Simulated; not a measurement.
The calculation used an electronic-structure code, DFT PBE, scalar-relativistic, plane waves, PAW. All cells share a 420 eV cutoff and Γ-centred k meshes spaced at most about 0.3 Å⁻¹ (about 0.25 or finer for metals, 2π included). Spin is collinear.

Temperature and zero-point effects are left out.

Two relaxed structures of CoNiC6N6:

1. (parallel moments up to 0.8 μB)

```
Co Ni C N
1.0
     0.00000    4.97229    4.97229
     4.97229    0.00000    4.97229
     4.97229    4.97229    0.00000
Co Ni C N
1 1 6 6
Direct
  0.00000 0.00000 0.00000
  0.50000 0.50000 0.50000
  0.81152 0.18848 0.18848
  0.18848 0.81152 0.18848
  0.18848 0.18848 0.81152
  0.18848 0.81152 0.81152
  0.81152 0.18848 0.81152
  0.81152 0.81152 0.18848
  0.69463 0.30537 0.30537
  0.30537 0.69463 0.30537
  0.30537 0.30537 0.69463
  0.30537 0.69463 0.69463
  0.69463 0.30537 0.69463
  0.69463 0.69463 0.30537
```

2. (parallel moments up to 0.4 μB)

```
Co Ni C N
1.0
     0.00000    4.98875    4.98875
     4.98875    0.00000    4.98875
     4.98875    4.98875    0.00000
Co Ni C N
1 1 6 6
Cartesian
  4.9887 4.9887 4.9887
  0.0000 0.0000 0.0000
  1.9181 4.9887 4.9887
  4.9887 1.9181 4.9887
  4.9887 4.9887 1.9181
  8.0594 4.9887 4.9887
  4.9887 8.0594 4.9887
  4.9887 4.9887 8.0594
  3.0801 4.9887 4.9887
  4.9887 3.0801 4.9887
  4.9887 4.9887 3.0801
  6.8974 4.9887 4.9887
  4.9887 6.8974 4.9887
  4.9887 4.9887 6.8974
```

Question: Which arrangement of the elements on these sites is preferred, and by what margin?

Answer: Cell 1 is lower, by 37 meV/atom. The two share one framework of sites and differ in which element sits where. Cell 1 has space group Fm-3m (No. 225), 17.6 Å³/atom and no gap on its mesh; cell 2 has space group Fm-3m (No. 225), 17.7 Å³/atom and no gap. The shortest distance is 1.16 Å (C–N) in cell 1 and 1.16 Å (C–N) in cell 2. Even the lower one lies +0.45 eV/atom against the reference forms of the elements (uncorrected), so neither is stable at this level. In cell 1, Co is surrounded by 6 C at 1.87 Å; Ni is surrounded by 6 N at 1.94 Å; C has 1 N at 1.16 Å and 1 Co at 1.87 Å; N has 1 C at 1.16 Å and 1 Ni at 1.94 Å. In cell 2, around Co lie 6 N at 1.91 Å; around Ni lie 6 C at 1.92 Å; C has 1 N at 1.16 Å and 1 Ni at 1.92 Å; around N lie 1 C at 1.16 Å and 1 Co at 1.91 Å. Both come from invented guesses.

In such compounds of Co and Ni a zero gap at this level may well be an artefact, since no Hubbard U is applied. Another magnetic order may lie lower. Cells relaxed within their symmetry can be saddle points.
